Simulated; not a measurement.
Input

```yaml
crystal:
  lattice:
    - [2.9509006248, 0.0, 0.0]
    - [-1.4754503124, 2.5555549051, 0.0]
    - [0.0, 0.0, 5.8838547497]
  atoms:
    - { symbol: Cd, position: [0.3333333333, 0.6666666667, 0.25] }
    - { symbol: Cd, position: [0.6666666667, 0.3333333333, 0.75] }
hamiltonian:
  xc: r2scan
  pseudopotentials:
    kind: paw
    paw:
      Cd: "pseudopotentials/Cd.paw"
basis:
  ecutwfc: 500
  fft_grid_basis: typed
kpoints:
  mp_grid: { grid: [8, 8, 4], shift: [0, 0, 0] }
magnetization:
  spin_polarized: false
scf:
  occupations: { method: fermi_dirac, width: 0.1 }
  lower_state_search: "off"
output:
  stress: true
```

and its output:

```
Engine: dft, aarch64-unknown-linux-gnu
Pseudopotentials: kind: paw
Pseudopotential: Cd, paw, valence charge 20, recommended cutoff 500 eV (meta_gga) 
Functional definition: r2SCAN
  parameter k0 = 0.174
  parameter k1 = 0.065
  parameter a1 = 4.9479
  exchange = r2scan_x(k0 = k0, k1 = k1, a1 = a1)
  correlation = r2scan_c
Crystal: 2 atoms, lattice volume = 44.371 Å³
Basis set: ecut = 500 eV, 1113 PW (Γ), exchange–correlation on 96×96×180 points (64 copies of the dense FFT grid, shifted against one another)
Bands: 24, of which v1, the nominal top of the filled ones, is band 20 counted from 1 (19 counted from 0)
Symmetry: 24 space group operations
Space group: P63/mmc (ITA 194), of the structure as read, at distance tolerance 3.5e-5 Å
k-points: 30 of 256
Non-local potential: Cd, projectors of the file, l = 0: 3, l = 1: 2, l = 2: 2, l = 3: 1
PAW form: soft (Blöchl's): semilocal exchange-correlation on the pseudo side does not see the compensation charge
PAW frozen core: Cd, regenerated for the run's functional (the file was generated under x = pbe(κ = 0.804, μ = 0.2195149727645171), c = pbe(β = 0.06672455060314922))
PAW one-centre angular grid: Cd, 590 points (default); XC on 160 Gauss nodes
Initial density: superposition of atomic densities (neutral atoms: chi_scale 0, normalization atom), corrected by the library's trained network
Initial wavefunctions: pseudopotential atomic-orbital guess
Functional: x = r2scan, c = r2scan; τ floored in thin density (d = 2e-4 eV/Å³)
SCF iter   1: F=-16536.311525 eV  HF=-16536.309944 eV  |F-HF|=1.58e-3  |Δ(HF+E_count)|=         —  Δρ=6.21e-3  dr2=9.91e-3  dr2_τ=1.28e-2  ethr=1.77e-3  ⟨swp⟩=5.3  Hψ=2860  notcnv=0
SCF iter   2: F=-16536.314267 eV  HF=-16536.315278 eV  |F-HF|=1.01e-3  |Δ(HF+E_count)|=   5.33e-3  Δρ=3.69e-3  dr2=3.64e-3  dr2_τ=4.99e-4  ethr=2.48e-5  ⟨swp⟩=2.0  Hψ=1175  notcnv=0
SCF iter   3: F=-16536.315145 eV  HF=-16536.315054 eV  |F-HF|=9.11e-5  |Δ(HF+E_count)|=   2.24e-4  Δρ=5.55e-4  dr2=1.45e-4  dr2_τ=7.95e-6  ethr=9.11e-6  ⟨swp⟩=2.0  Hψ=1196  notcnv=0
SCF iter   4: F=-16536.315162 eV  HF=-16536.315151 eV  |F-HF|=1.06e-5  |Δ(HF+E_count)|=   9.75e-5  Δρ=1.94e-4  dr2=2.91e-5  dr2_τ=3.29e-7  ethr=3.62e-7  ⟨swp⟩=2.9  Hψ=1444  notcnv=0
SCF iter   5: F=-16536.315162 eV  HF=-16536.315160 eV  |F-HF|=2.33e-6  |Δ(HF+E_count)|=   8.90e-6  Δρ=7.96e-5  dr2=3.67e-6  dr2_τ=5.55e-8  ethr=7.28e-8  ⟨swp⟩=2.0  Hψ=1070  notcnv=0
SCF iter   6: F=-16536.315163 eV  HF=-16536.315163 eV  |F-HF|=4.00e-7  |Δ(HF+E_count)|=   2.46e-6  Δρ=4.55e-5  dr2=1.00e-6  dr2_τ=1.59e-8  ethr=9.17e-9  ⟨swp⟩=2.0  Hψ=1082  notcnv=0
SCF iter   7: F=-16536.315163 eV  HF=-16536.315163 eV  |F-HF|=8.19e-8  |Δ(HF+E_count)|=   6.64e-7  Δρ=1.12e-5  dr2=7.19e-8  dr2_τ=1.61e-9  ethr=2.50e-10  ⟨swp⟩=2.6  Hψ=2555  notcnv=0
SCF 1 converged in 7 iterations: F = -16536.315163 eV  dr2 = 7.19e-8
SCF converged after 7 iterations
Free energy (F): -16536.315163 eV
Harris-Foulkes:  -16536.315163 eV  (|F-HF|=8.19e-8)
Internal energy: -16536.292501 eV  (E = F + TS)
E sigma→0 (E₀):  -16536.303832 eV
Entropy (-TS):   -0.022662 eV (-11.331 meV/atom)
Fermi energy:    14.166955 eV
--- Per-component energies (eV) ---
  E_band       = -856.758115
  E_kinetic    = 1010.937312
  E_local      = -6013.700045  (includes V_loc(G=0)·N_el)
  E_nonlocal   = 65.374704
  E_hartree    = 2828.134837
  E_xc         = -337.855237
  E_vxc        = -494.222245  (∫ρ·V_xc dr)
  E_paw        = -8208.538786  (= ΣΔE_a)
  E_vpaw       = -1116.642175  (= ΣTr[D̂ρ^β])
  E_aug_tail   = 0.000012  (compensation charges beyond the density's cutoff)
  E_vtau       = 35.231577  (kinetic-family band-sum trace: ∫τ·v_τ [+ j·A + Jᵃ·Aᵃ] dr)
  E_ewald      = -5879.515757
  E_core_change = -1.129541  (= ΣΔE_core)
  E_smearing   = -0.022662  (= −TS)
  E_closure    = 0.000000  (closes the sum)
  Σ components = -16536.315163   (vs F -16536.315163, Δ=0.00e0)
--- Stress (GPa, compression-positive) ---
        1.084006       0.000000       0.000000
       -0.000000       1.084006       0.000000
        0.000000       0.000000      -0.880998
  P = ⅓ Tr σ = 0.4290 GPa (4.290 kbar)
```

Launched by

```sh
dft run input.yaml --threads 2 --pin off --max-ram 5120MiB --backend cpu --events-out ev --progress --plain --runs-dir out
```

On 2 threads of Arm Neoverse V1 (shared host) this took about 2.3 s of wall time and 4.4 s of CPU time, with 0.41 GiB at the peak.
